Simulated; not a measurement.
Level of theory: DFT PBE, scalar-relativistic, plane waves, PAW. Cutoff 420 eV, Γ-centred meshes of about 0.25 Å⁻¹ or finer for metals and 0.3 Å⁻¹ for insulators (2π included), Gaussian smearing. No spin polarisation.

This relaxed K3HF4 cell comes from a structure search over trial cells.

```
CELL_PARAMETERS angstrom
3.44962 0.00000 0.00000
0.00000 3.59341 0.00000
0.00000 0.00000 11.51675
ATOMIC_POSITIONS crystal
K 0.00000 0.00000 0.70589
K 0.00000 0.00000 0.29411
K 0.00000 0.50000 0.00000
H 0.50000 0.50000 0.50000
F 0.50000 0.00000 0.13392
F 0.50000 0.50000 0.40028
F 0.50000 0.00000 0.86608
F 0.50000 0.50000 0.59972
```

Wave vectors count in units of this cell's reciprocal vectors.

Question: Is it a true minimum?

Answer: No. The phonons on a 2×2×1 q mesh of the computed 8-atom cell go imaginary, to 62i cm⁻¹ at q = (-0.50, 0.00, 0.00). With atoms moved at random and symmetry off, it falls by 18 meV/atom into Pm (No. 6). Conventional cell: a = 3.410 Å, b = 3.603 Å, c = 11.503 Å, β = 90.5°. Around K on its first site lie 6 F at 2.66–2.68 Å; K on its second site is surrounded by 8 F at 2.78–2.98 Å; H is surrounded by 1 F at 1.06 Å and 1 F at 1.27 Å; F on its first site is surrounded by 6 K at 2.66–2.80 Å and 1 F at 2.90 Å; 4 more sites not described.

```xyz
8
Lattice="3.4097 0.0000 0.0000 0.0000 3.6035 0.0000 -0.1058 0.0000 11.5026" Properties=species:S:1:pos:R:3 pbc="T T T"
K     3.3228    1.8017    8.0329
K    -0.0121    1.8017    3.0786
K    -0.0972    0.0000   11.2674
H     1.6410    0.0000    5.7646
F     1.7104    0.0000    1.8048
F     1.6619    0.0000    4.7050
F     1.6128    1.8017   10.0786
F     1.6182    0.0000    7.0298
```

Wall time of the runs, where recorded: PBE cell relaxation (2 runs, 8 atoms), 73 s to 1.9 min each on one thread; PBE phonon run, 8.8 min on 3 threads. They ran on Intel Xeon Platinum 8259CL (Skylake/Cascade Lake). Launch command of the longest: `dft run input.yaml --threads 3 --pin off --max-ram 7680MiB --backend cpu --events-out ev --progress --plain --runs-dir out`. Each time covers all that its run computed. The hosts were shared, and the program was a development build.
